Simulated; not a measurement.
# Mo2C: notebook

The runs below take Mo2C through single point, with PBE, LDA, PBEsol.

Program: an electronic-structure code. These are calculated values, not measurements. Logs are shortened: lines on timing, memory, paths and dates and some standing lists are left out, and cuts for length are marked.

## 1. The sheet as given

The cell holds a sheet with vacuum, 3 atoms: a = 2.995 Å, b = 2.995 Å, c = 28.283 Å, α = 90.00°, β = 90.00°, γ = 120.00°.

The cell was built by a generator and needn't be a form met in nature.

## 2. Single point, PBE

input.yaml

```yaml
crystal:
  lattice:
    - [2.99508, 0.0, 0.0]
    - [-1.49754, 2.59381, 0.0]
    - [0.0, 0.0, 28.28305]
  atoms:
    - { symbol: Mo, position: [0.33333, 0.66667, 0.25937] }
    - { symbol: Mo, position: [0.66667, 0.33333, 0.3417] }
    - { symbol: C, position: [0.0, 0.0, 0.30053] }
kpoints:
  mp_grid: { grid: [10, 10, 1] }
scf:
  occupations: { method: fermi_dirac, width: 0.05 }
hamiltonian:
  xc: pbe
  pseudopotentials: { kind: all_electron, lapw: { basis_error: 0.002 } }
output:
  forces: true
  stress: true
  eigenvalues: true
```

Potentials or basis: all-electron LAPW, scalar-relativistic.

Launch:

```console
$ dft run input.yaml --threads 4 --pin off --max-ram 14336MiB --backend cpu --events-out ev --progress --plain --runs-dir out
```

The program printed:

```text
Warning: the atoms were moved onto the symmetric positions of the space group found under crystal.symmetry.tolerance 1.0e-5 (fractional; no operation is sought that the atoms, as they stand in a round, miss by more than twice it, and no atom is moved by as much as it), and the run uses the moved positions. Before a round's move an operation carried an atom to 1.89e-4 Å from where it should land, the largest such distance. Atom 2 (counting from 0) moved farthest, by 9.43e-5 Å; the longest move in fractions of the cell, of whichever atom, is 0.49 of the tolerance, in 1 round. To run the atoms as typed, lower crystal.symmetry.tolerance until the operations that they miss are no longer found, or set crystal.symmetry.detect: false (a key that needs symmetry detection or time reversal refuses this as the deck is read). The positions used, in the order of the run's atom list: position: [0.3333333333333333, 0.6666666666666666, 0.2593683333333333]; position: [0.6666666666666666, 0.3333333333333333, 0.3416983333333333]; position: [0.0, 0.0, 0.3005333333333333]; The lattice was moved too: crystal.lattice keeps the space group found at crystal.symmetry.tolerance 1.0e-5 only nearly: the operation that it misses by the most changes a squared length by the fraction 3.58e-6. The run uses the lattice that is a stretch of the typed one, with no rotation, onto the one that keeps every operation to a double's rounding (on a very oblique basis the stretch itself rounds by more); the deck's lattice vector that moved farthest moved by 3.10e-6 Å. To run the lattice as typed, set crystal.symmetry.tolerance under 3.58e-6, the least fraction by which an operation that the lattice misses changes a squared length (the same key also sets how far an atom may lie from its image, so lowering it can lose operations that the atoms keep only within it), or set crystal.symmetry.detect: false, as for the atoms. crystal.lattice made exact, in Å and degrees: [[2.995076901728346, 0.0, 0.0], [-1.497538450864173, 2.593812683184736, 0.0], [0.0, 0.0, 28.28305]]. Pasted over the deck's crystal.lattice, beside positions in fractional coordinates, it runs the same cell (given as lengths and angles, that cell in the form's own orientation, a rigid turn of the misfit's size from the one run here, for which a checkpoint.post_process_only pass over this run's state can be refused: where this run relaxes nothing, give such a pass this deck's own crystal.lattice, as typed; behind a relaxation, as crystal.lattice, the state's own cell, identity.cell in its checkpoint.json), and a matrix so pasted ends this notice, except on a very skew basis of the lattice, where the rounding of the pasted numbers themselves can read as a misfit: the cell is then moved again, and that move is told again. The lattice as run is in this notice's lattice.as_run_ang field (Run.prep()["deck_notices"] in Python, the deck_notice line of an events file, deck_notices of dft run --dry-run=json, or deck_notices in record.json in the deck's checkpoint.write directory).
Warning: RAYON_NUM_THREADS=4 ignored (pool sized by the plan → 4); use --threads N
LAPW: plane waves up to 9.034 Å⁻¹, error target 2.0e-3 eV per atom; small_component_spin mean_spin; C in spheres of 0.898 Å, 6 of its electrons in bands, Dirac shells []; Mo in spheres of 1.187 Å, 32 of its electrons in bands, Dirac shells [] (how accurate: hamiltonian.pseudopotentials.lapw.basis_error, Limitations)
Engine: dft, x86_64-unknown-linux-gnu
Pseudopotentials: kind: all_electron
Pseudopotential: Mo, LAPW, valence charge 32, lapw/all_electron/scalar/gaussian/Mo, Koelling and Harmon's equation, gaussian nucleus
Pseudopotential: C, LAPW, valence charge 6, lapw/all_electron/scalar/gaussian/C, Koelling and Harmon's equation, gaussian nucleus
Functional definition: PBE
  parameter kappa = 0.804
  parameter beta = 0.06672455060314922
  exchange = pbe_x(kappa = kappa, mu = beta*pi^2/3)
  correlation = pbe_c(beta = beta)
Crystal: 3 atoms, lattice volume = 219.722 Å³
Basis set: ecut = 310.96321970133863 eV, 2823 PW (Γ), exchange–correlation at level 2
Bands: 42, of which v1, the nominal top of the filled ones, is band 35 counted from 1 (34 counted from 0)
Symmetry: 12 space group operations
Space group: P-3m1 (ITA 164), of the structure as read, at distance tolerance 6.0e-5 Å
k-points: 14 of 100
Non-local potential: Mo, projectors of the file, none
Non-local potential: C, projectors of the file, none
Initial density: superposition of atomic densities (neutral atoms: chi_scale 0, normalization atom)
Initial wavefunctions: plane waves of lowest kinetic energy (no species holds an atomic orbital)
Functional: x = pbe(κ = 0.804, μ = 0.2195149727645171), c = pbe(β = 0.06672455060314922)
iter 1 solved again at ethr=2.58e-2 eV; its pass at ethr=1.00e-1 eV (dr2=1.81e1 eV) is discarded
SCF iter   1: F=—  HF=-221395.193188 eV  |F-HF|=—  |Δ(HF+E_count)|=         —  Δρ=6.27e-2  dr2=1.81e1  ethr=2.58e-2  ⟨swp⟩=2.1  Hψ=3674  notcnv=0
preconditioner: auto → LDOS  [metal: Δε(μ)=0.072 eV  Ē_g=8.589 eV  σ=0.050 eV  W_gap=0.31  n_scr=20 (ndim 8)  ℏωp=10.0 eV  f_vac=0.771  D(μ)=3.17/eV (n_scr^D=14)  β→1.0]
iter 2 solved again at ethr=1.35e-3 eV; its pass at ethr=2.58e-2 eV (dr2=9.48e-1 eV) is discarded
SCF iter   2: F=—  HF=-221390.070409 eV  |F-HF|=—  |Δ(HF+E_count)|=    5.12e0  Δρ=1.95e-2  dr2=9.50e-1  ethr=1.35e-3  ⟨swp⟩=2.0  Hψ=3035  notcnv=0
SCF iter   3: F=—  HF=-221390.117650 eV  |F-HF|=—  |Δ(HF+E_count)|=         —  Δρ=5.53e-3  dr2=1.58e-1  ethr=1.35e-3  ⟨swp⟩=3.0  Hψ=2015  notcnv=0
the basis was enlarged: its passes take 395.8 KiB over the memory plan, 4 of 4 planned eigensolver slots
SCF iter   4: F=—  HF=-221390.070825 eV  |F-HF|=—  |Δ(HF+E_count)|=   4.68e-2  Δρ=2.00e-3  dr2=8.11e-3  ethr=2.26e-4  ⟨swp⟩=3.0  Hψ=1944  notcnv=0
SCF iter   5: F=—  HF=-221390.067666 eV  |F-HF|=—  |Δ(HF+E_count)|=   3.16e-3  Δρ=3.00e-4  dr2=3.21e-4  ethr=1.16e-5  ⟨swp⟩=3.0  Hψ=1905  notcnv=0
SCF iter   6: F=—  HF=-221390.067715 eV  |F-HF|=—  |Δ(HF+E_count)|=   4.93e-5  Δρ=1.12e-4  dr2=5.31e-5  ethr=4.58e-7  ⟨swp⟩=3.0  Hψ=1855  notcnv=0
SCF iter   7: F=—  HF=-221390.067720 eV  |F-HF|=—  |Δ(HF+E_count)|=   5.02e-6  Δρ=3.28e-5  dr2=1.46e-5  ethr=7.59e-8  ⟨swp⟩=3.0  Hψ=1856  notcnv=0
SCF iter   8: F=—  HF=-221390.067720 eV  |F-HF|=—  |Δ(HF+E_count)|=   3.96e-7  Δρ=1.18e-5  dr2=9.82e-7  ethr=2.09e-8  ⟨swp⟩=3.0  Hψ=1856  notcnv=0
SCF iter   9: F=—  HF=-221390.067720 eV  |F-HF|=—  |Δ(HF+E_count)|=   2.09e-7  Δρ=4.43e-6  dr2=2.00e-7  ethr=1.40e-9  ⟨swp⟩=3.0  Hψ=1856  notcnv=0
SCF iter  10: F=—  HF=-221390.067720 eV  |F-HF|=—  |Δ(HF+E_count)|=   8.36e-8  Δρ=2.06e-6  dr2=1.32e-7  ethr=2.85e-10  ⟨swp⟩=3.0  Hψ=1804  notcnv=0
SCF iter  11: F=—  HF=-221390.067720 eV  |F-HF|=—  |Δ(HF+E_count)|=   3.11e-9  Δρ=1.61e-6  dr2=1.10e-7  ethr=1.89e-10  ⟨swp⟩=2.0  Hψ=1733  notcnv=0
SCF iter  12: F=-221390.067720 eV  HF=-221390.067720 eV  |F-HF|=3.03e-8  |Δ(HF+E_count)|=   2.91e-9  Δρ=1.29e-6  dr2=8.30e-8  ethr=1.57e-10  ⟨swp⟩=2.0  Hψ=1733  notcnv=0
SCF 1 converged in 12 iterations: F = -221390.067720 eV  dr2 = 8.30e-8
SCF converged after 12 iterations
Free energy (F): -221390.067720 eV
Harris-Foulkes:  -221390.067720 eV  (|F-HF|=3.03e-8)
Internal energy: -221390.035492 eV  (E = F + TS)
E sigma→0 (E₀):  -221390.051606 eV
Entropy (-TS):   -0.032228 eV (-10.743 meV/atom)
Fermi energy:    -0.233760 eV
--- Per-component energies (eV) ---
  E_band       = -12057.707475
  E_kinetic    = 229386.335917
  E_xc         = -6887.751283
  E_electrostatic = -443888.620126  (all electrons and nuclei)
  E_smearing   = -0.032228  (= −TS)
  E_closure    = 0.000000  (closes the sum)
  E_atoms      = -221361.479273  (free atoms, spherical and without spin; not in F)
  Σ components = -221390.067720   (vs F -221390.067720, Δ=0.00e0)
  Basis errors (estimates in eV, not in F): energy 9.5e-4 per atom: plane waves 8.9e-4 (5.4e-4 summed), levels above the bands 4.6e-42, relativity 4.6e-8, radial functions 6.1e-5, core shells 1.8e-11; eigenvalues (radial functions only) 6.1e-6; not estimated: angular momenta, meshes, grids; target (lapw.basis_error) 2.0e-3; muffin-tin radii C 0.898 Å, Mo 1.187 Å
--- Forces (eV/Å), atoms counted from 1 ---
  atom   1  Mo     0.00000000     0.00000000    -0.06464121
  atom   2  Mo     0.00000000    -0.00000000     0.06464121
  atom   3  C      0.00000000     0.00000000     0.00000000
  max |Σ_I F_I| component: 0.00e0 eV/Å
--- Stress (GPa, compression-positive) ---
       -0.023542       0.000000       0.000000
        0.000000      -0.023542      -0.000000
        0.000000      -0.000000       0.109010
  P = ⅓ Tr σ = 0.0206 GPa (0.206 kbar)
--- Band table (eV; the first three rows and the last of 14) ---
  k-point 0: bands = ["-473.6543", "-473.6543", "-376.3589", "-376.3589", "-376.3589", "-376.3589", "-376.3572", "-376.3572", "-266.7097", "-218.2490", "-218.2490", "-218.2404", "-218.2404", "-218.2404", "-218.2404", "-218.2299", "-218.2299", "-218.2299", "-218.2299", "-61.6566", "-61.5618", "-36.1550", "-35.5386", "-35.3930", "-35.3930", "-35.3221", "-35.3221", "-12.9987", "-7.4332", "-5.2307", "-5.2307", "-2.2523", "-1.6262", "-1.6262", "-0.9432", "-0.9069", "-0.0971", "-0.0971", "1.0131", "1.0131", "2.9002", "4.1997"]
  k-point 1: bands = ["-473.6543", "-473.6543", "-376.3589", "-376.3589", "-376.3589", "-376.3589", "-376.3572", "-376.3572", "-266.7097", "-218.2490", "-218.2490", "-218.2404", "-218.2404", "-218.2404", "-218.2404", "-218.2299", "-218.2299", "-218.2299", "-218.2299", "-61.6470", "-61.5562", "-36.1388", "-35.5582", "-35.4433", "-35.4151", "-35.3766", "-35.3292", "-12.8864", "-7.1681", "-5.5214", "-5.1720", "-2.2563", "-2.0146", "-1.4179", "-1.1904", "-0.7549", "-0.1709", "-0.0307", "1.1874", "1.2408", "3.4422", "4.4459"]
  k-point 2: bands = ["-473.6543", "-473.6543", "-376.3589", "-376.3589", "-376.3589", "-376.3589", "-376.3572", "-376.3572", "-266.7097", "-218.2490", "-218.2490", "-218.2404", "-218.2404", "-218.2404", "-218.2404", "-218.2299", "-218.2299", "-218.2299", "-218.2299", "-61.6214", "-61.5422", "-36.0996", "-35.6793", "-35.5203", "-35.4956", "-35.4683", "-35.3522", "-12.6245", "-6.5793", "-6.0305", "-5.0776", "-2.9457", "-1.9441", "-1.7257", "-0.8839", "-0.5265", "0.0331", "0.4318", "1.4188", "1.8162", "4.3166", "5.1083"]
  k-point 13: bands = ["-473.6543", "-473.6543", "-376.3589", "-376.3589", "-376.3589", "-376.3589", "-376.3572", "-376.3572", "-266.7097", "-218.2490", "-218.2490", "-218.2404", "-218.2404", "-218.2404", "-218.2404", "-218.2299", "-218.2299", "-218.2299", "-218.2299", "-61.5270", "-61.5149", "-36.0086", "-35.9426", "-35.8885", "-35.7005", "-35.5810", "-35.5492", "-12.0735", "-6.4563", "-6.1784", "-5.0645", "-2.2685", "-2.2290", "-1.6513", "-0.6127", "0.7624", "1.0877", "2.4229", "2.4787", "4.5599", "5.5109", "6.9453"]
```

Run time: 16 s. Hardware: 4 threads of Intel Xeon at 2.70GHz, shared host; peak memory 0.78 GiB.

Results:

* Free energy: -221390.0677 eV
* Largest force: 0.065 eV/Å
* Band gap on the k mesh: none (metal or under the smearing width)
* Work function: 4.83 eV

Forces in eV/Å, atoms in the order of the input:
```
Mo   0.000  0.000 -0.065
Mo   0.000  0.000  0.065
C    0.000  0.000  0.000
```

Stress tensor (GPa, compression positive):
```
-0.02  0.00  0.00
 0.00 -0.02  0.00
 0.00  0.00  0.11
```

Levels at points of the mesh, in eV from the Fermi level:
```csv
k point,band 33,band 34,band 35,band 36,band 37,band 38
"(0.00, 0.00, 0.00)",-1.39,-1.39,-0.71,-0.67,0.14,0.14
"(0.00, -0.50, 0.00)",-0.30,-0.26,1.25,1.27,1.35,1.86
```

## 3. Single point, LDA

input.yaml: that of step 2 with these lines changed.

```diff
@@ -14,3 +14,3 @@
 hamiltonian:
-  xc: pbe
+  xc: lda
   pseudopotentials: { kind: all_electron, lapw: { basis_error: 0.002 } }
```

Potentials or basis: all-electron LAPW, scalar-relativistic.

Launch:

```console
$ dft run input.yaml --threads 4 --pin off --max-ram 14336MiB --backend cpu --events-out ev --progress --plain --runs-dir out
```

The program printed:

```text
Warning: the atoms were moved onto the symmetric positions of the space group found under crystal.symmetry.tolerance 1.0e-5 (fractional; no operation is sought that the atoms, as they stand in a round, miss by more than twice it, and no atom is moved by as much as it), and the run uses the moved positions. Before a round's move an operation carried an atom to 1.89e-4 Å from where it should land, the largest such distance. Atom 2 (counting from 0) moved farthest, by 9.43e-5 Å; the longest move in fractions of the cell, of whichever atom, is 0.49 of the tolerance, in 1 round. To run the atoms as typed, lower crystal.symmetry.tolerance until the operations that they miss are no longer found, or set crystal.symmetry.detect: false (a key that needs symmetry detection or time reversal refuses this as the deck is read). The positions used, in the order of the run's atom list: position: [0.3333333333333333, 0.6666666666666666, 0.2593683333333333]; position: [0.6666666666666666, 0.3333333333333333, 0.3416983333333333]; position: [0.0, 0.0, 0.3005333333333333]; The lattice was moved too: crystal.lattice keeps the space group found at crystal.symmetry.tolerance 1.0e-5 only nearly: the operation that it misses by the most changes a squared length by the fraction 3.58e-6. The run uses the lattice that is a stretch of the typed one, with no rotation, onto the one that keeps every operation to a double's rounding (on a very oblique basis the stretch itself rounds by more); the deck's lattice vector that moved farthest moved by 3.10e-6 Å. To run the lattice as typed, set crystal.symmetry.tolerance under 3.58e-6, the least fraction by which an operation that the lattice misses changes a squared length (the same key also sets how far an atom may lie from its image, so lowering it can lose operations that the atoms keep only within it), or set crystal.symmetry.detect: false, as for the atoms. crystal.lattice made exact, in Å and degrees: [[2.995076901728346, 0.0, 0.0], [-1.497538450864173, 2.593812683184736, 0.0], [0.0, 0.0, 28.28305]]. Pasted over the deck's crystal.lattice, beside positions in fractional coordinates, it runs the same cell (given as lengths and angles, that cell in the form's own orientation, a rigid turn of the misfit's size from the one run here, for which a checkpoint.post_process_only pass over this run's state can be refused: where this run relaxes nothing, give such a pass this deck's own crystal.lattice, as typed; behind a relaxation, as crystal.lattice, the state's own cell, identity.cell in its checkpoint.json), and a matrix so pasted ends this notice, except on a very skew basis of the lattice, where the rounding of the pasted numbers themselves can read as a misfit: the cell is then moved again, and that move is told again. The lattice as run is in this notice's lattice.as_run_ang field (Run.prep()["deck_notices"] in Python, the deck_notice line of an events file, deck_notices of dft run --dry-run=json, or deck_notices in record.json in the deck's checkpoint.write directory).
[... 65 lines left out ...]
  k-point 13: bands = ["-472.6011", "-472.6011", "-376.0624", "-376.0624", "-376.0624", "-376.0624", "-376.0620", "-376.0620", "-264.0973", "-218.6346", "-218.6346", "-218.6246", "-218.6246", "-218.6246", "-218.6246", "-218.6140", "-218.6140", "-218.6140", "-218.6140", "-61.6654", "-61.6531", "-36.2054", "-36.1385", "-36.0838", "-35.8972", "-35.7697", "-35.7360", "-12.1902", "-6.7483", "-6.4689", "-5.3514", "-2.5619", "-2.5273", "-1.9377", "-0.8914", "0.4348", "0.7642", "2.1216", "2.1815", "4.3060", "5.2006", "6.5861"]
```

Wall time 15 s (4 threads of Intel Xeon at 2.70GHz, shared host); peak memory 0.76 GiB.

Results:

| Property | Result |
| --- | --- |
| Free energy | -221155.8875 eV |
| Largest force | 0.713 eV/Å |
| Band gap on the k mesh | none (metal or under the smearing width) |
| Work function | 5.14 eV |

Forces in eV/Å, atoms in the order of the input:
```
Mo   0.000  0.000  0.713
Mo   0.000  0.000 -0.713
C    0.000  0.000  0.000
```

Stress tensor (GPa, compression positive):
```
-2.19  0.00  0.00
 0.00 -2.19  0.00
 0.00  0.00 -1.21
```

## 4. Single point, PBEsol

input.yaml: that of step 3 with these lines changed.

```diff
@@ -14,3 +14,3 @@
 hamiltonian:
-  xc: lda
+  xc: pbesol
   pseudopotentials: { kind: all_electron, lapw: { basis_error: 0.002 } }
```

Launch:

```console
$ dft run input.yaml --threads 4 --pin off --max-ram 14336MiB --backend cpu --events-out ev --progress --plain --runs-dir out
```

Run time: 19 s. Hardware: 4 threads of Intel Xeon at 2.70GHz, shared host; peak memory 0.77 GiB.

Results (log left out):

| Quantity | Value |
| --- | --- |
| Free energy | -221268.6653 eV |
| Largest force | 0.426 eV/Å |
| Band gap on the k mesh | none (metal or under the smearing width) |
| Work function | 4.94 eV |

Forces in eV/Å, atoms in the order of the input:
```
Mo   0.000  0.000  0.426
Mo   0.000  0.000 -0.426
C    0.000  0.000  0.000
```

Stress tensor (GPa, compression positive):
```
-1.35  0.00  0.00
 0.00 -1.35  0.00
 0.00  0.00 -0.72
```

Levels at points of the mesh, in eV from the Fermi level:
```
            k point  band 32  band 33  band 34  band 35  band 36  band 37  band 38  band 39
 (0.00, 0.00, 0.00)    -2.04    -1.41    -1.41    -0.72    -0.67     0.14     0.14     1.26
(0.00, -0.50, 0.00)    -4.19    -0.29    -0.25     1.27     1.27     1.35     1.87     2.41
```

## 5. The runs side by side

```csv
level,gap on the mesh (eV),largest force (eV/Å),work function (eV)
PBE,none,0.06,4.83
LDA,none,0.71,5.14
PBEsol,none,0.43,4.94
```

Alike in all rows: task single point; potentials or basis all-electron LAPW, scalar-relativistic; no spin polarisation; cell as given; k mesh 10 × 10 × 1; cutoff (eV) 311; smearing fermi-dirac 0.05 eV; basis error allowed 0.002 eV/atom.

Every run on the cell as given and a fine mesh finds a metal.

Compare energies only between runs with the same functional and basis.
